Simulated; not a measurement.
InP as a honeycomb monolayer at its r2SCAN geometry. One PBE run serves as the base. The settings are then varied one at a time, some on purpose to values that make no sense. Doubtful ones may also carry a cap on iterations. All numbers are computed, and spin polarisation is off unless an edit sets a moment.

Base input:
```yaml
crystal:
  lattice:
    - [4.197821208, 0.0, 0.0]
    - [-2.098910604, 3.6354198067, 0.0]
    - [0.0, 0.0, 24.6]
  atoms:
    - { symbol: In, position: [0.3333333333, 0.6666666667, 0.3250095251] }
    - { symbol: P, position: [0.6666666667, 0.3333333333, 0.3416571415] }
  periodic: [true, true, false]
kpoints:
  mp_grid: { grid: [6, 6, 1] }
hamiltonian:
  xc: pbe
scf:
  occupations: { method: fixed }
  n_extra_bands: 4
output:
  forces: true
  stress: true
  eigenvalues: true
```

Base results:
```
Basis set: ecut = 420 eV, 7229 PW (Γ)
Symmetry: 6 space group operations
Space group: P3m1 (ITA 156)
k-points: 7 of 36 (time reversal used)
SCF converged after 7 iterations
Free energy (F): -6353.118839 eV
Fermi energy:    -5.135734 eV
--- Forces (eV/Å), atoms counted from 1 ---
  atom   1  In      0.00000      0.00000    -0.13429
  atom   2  P       0.00000      0.00000      0.13426
--- 2D stress c σ (N/m, compression-positive) ---
        0.678837       0.000000       0.000000
        0.000000       0.678837       0.000000
        0.000000       0.000000       0.000000
  P = ½ c Tr σ = 0.6788 N/m
```
The gap over this mesh is 1.006 eV.

Run as `dft run input.yaml --threads 4 --pin off --max-ram 4608MiB --backend cpu --events-out ev --progress --plain --runs-dir out`. It took 2.8 s on 4 threads of Arm Neoverse N1 (shared host), load about 1.0 per core; peak host memory 0.5 GiB.

One of the further runs printed
```
SCF converged after 7 iterations
Free energy (F): -6353.102330 eV
Fermi energy:    -5.256759 eV
--- Forces (eV/Å), atoms counted from 1 ---
  atom   1  In      0.00000      0.00000    -0.14139
  atom   2  P       0.00000      0.00000      0.14141
--- 2D stress c σ (N/m, compression-positive) ---
        0.680844       0.000000       0.000000
        0.000000       0.680844       0.000000
        0.000000       0.000000       0.000000
  P = ½ c Tr σ = 0.6808 N/m
--- Band table (eV; the first three rows and the last of 5) ---
  k-point 0: bands = […, -19.0878, -19.0878, -15.3209, -7.0463, -5.4161, -5.4161, -4.1255, -1.4484, -0.2319, -0.2319]
  k-point 1: bands = […, -19.0965, -19.0843, -14.9892, -7.9005, -6.4708, -5.9813, -2.7293, -1.3501 (-1.3501°), -0.1917, 0.1826]
  k-point 2: bands = […, -19.1085, -19.0695, -14.2104, -10.0414, -6.6647, -5.6835, -2.9074, -2.1967, 0.5603, 1.5293]
  k-point 4: bands = […, -19.1065, -19.0747, -13.8673, -10.3882, -7.7648, -5.2568, -2.8447, -0.9089, 0.8047, 1.6437]
```

**Question.** Which setting had been changed?
A. scf.occupations: gaussian 0.2
B. kpoints.mp_grid.grid: [5, 5, 1]
C. basis.ecutwfc: 750
D. scf.occupations: methfessel_paxton 0.05

**Answer.** B. The free energy moves by +8.3 meV an atom, the mean stress by 0.00 N/m and the gap on the mesh by +0.126 eV (to 1.131). The gap changes mostly because other points are sampled; a mesh that misses a band edge overestimates it. The mesh is too coarse.

**Question.** The input is altered as follows. How does the run end?
```yaml
scf:
  mixing: { preconditioner: resta }
```

**Answer.** It converges in 7 iterations, as the base does. The result is the base's, as it should be for a key that only affects how the solution is found.

**Question.** These lines are set or replaced. What follows?
```yaml
scf:
  mixing: { beta: 1.0 }
  max_iter: 85
```

**Answer.** It converges in 7 iterations, as the base does. This key steers the way to the solution, not the solution: the results stay as they were.

**Question.** Predict the outcome of this edit.
```yaml
kpoints:
  mp_grid: { grid: [3, 3, 1] }
```

**Answer.** The free energy moves by +116 meV an atom, the mean stress by +0.13 N/m and the gap on the mesh by -0.022 eV (to 0.983). The mesh is too coarse.
Lines that differ from the base's log, and the results:
```
k-points: 3 of 9 (time reversal used)
SCF converged after 7 iterations
Free energy (F): -6352.886803 eV
Fermi energy:    -5.081794 eV
--- Forces (eV/Å), atoms counted from 1 ---
  atom   1  In      0.00000      0.00000    -0.20017
  atom   2  P       0.00000      0.00000      0.20017
--- 2D stress c σ (N/m, compression-positive) ---
        0.811006       0.000000       0.000000
        0.000000       0.811006       0.000000
        0.000000       0.000000       0.000000
  P = ½ c Tr σ = 0.8110 N/m
```

**Question.** The input is altered as follows. How does the run end?
```yaml
scf:
  convergence: { dr2_threshold: 1.0e-12 }
  max_iter: 99
```

**Answer.** It converges in 11 iterations against the base's 7. The tighter threshold changes nothing that matters: the base was converged.

**Question.** What happens with this change?
```yaml
scf:
  max_iter: 3
```

**Answer.** The run did not converge. It stopped after 3 iterations; the base needs 7. Nothing that it printed is a property of the solid.
Lines that differ from the base's log, and the results:
```
SCF iter   1: HF=-6353.119696 eV  Δρ=1.54e-3  dr2=1.71e-2
SCF iter   2: HF=-6353.118531 eV  Δρ=6.17e-4  dr2=4.61e-3
SCF iter   3: HF=-6353.118960 eV  Δρ=4.23e-4  dr2=3.19e-3
```
```
Error: did not converge after 3 iterations: dr2 = 3.19e-3 (threshold 1.00e-7), under the density mixer `msr1`, which `scf.mixing.algorithm: auto` chose by the deck's other keys (type `scf.mixing.algorithm: msr1` to keep it) […]
```

Spin-orbit coupling is left out, which matters wherever the heavy atoms make up the band edges.
